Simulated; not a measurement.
## Two states of FeN

```yaml
crystal:
  lattice:
    - [4.22677, 2.11339, 2.11339]
    - [2.11339, 4.22677, 2.11339]
    - [2.11339, 2.11339, 4.22677]
  atoms:
    - { symbol: Fe, position: [0.00000, 0.00000, 0.00000] }
    - { symbol: Fe, position: [0.50000, 0.50000, 0.50000] }
    - { symbol: N, position: [0.25000, 0.25000, 0.25000] }
    - { symbol: N, position: [0.75000, 0.75000, 0.75000] }
```

Single point with r2SCAN. Cutoff 500 eV, PAW datasets, 7×7×7 (shifted by 0.5, 0.5, 0.5 steps) k mesh, fermi-dirac filling (width 0.0137 eV).

State A: Fe1 up, Fe2 down (collinear spin). State B: Fe1 up, Fe2 up (collinear spin).

Question: Which state is lower, and how do they differ?

Answer: State A is lower by 45.9 meV an atom at zero smearing.

```csv
state,free energy (meV/atom),largest moment in a small sphere (μB),net moment (μB/cell),gap on mesh (eV),pressure (GPa),largest force (eV/Å)
A,0.0,3.58,0.00,metal,-0.6,0.00
B,45.8,3.39,7.78,metal,-8.8,0.00
```

Origin: a known structure type with other elements, at an estimated volume, so it need not be a known compound. Caveats: semilocal functionals often miss the gap of such magnets; the k mesh is coarse if the cell is a metal.

Cost: of two timed runs behind this (inputs of 4 atoms), the shorter took 33 s of wall time and the longer 41 s, on one thread (processor not recorded). The program was a development build.
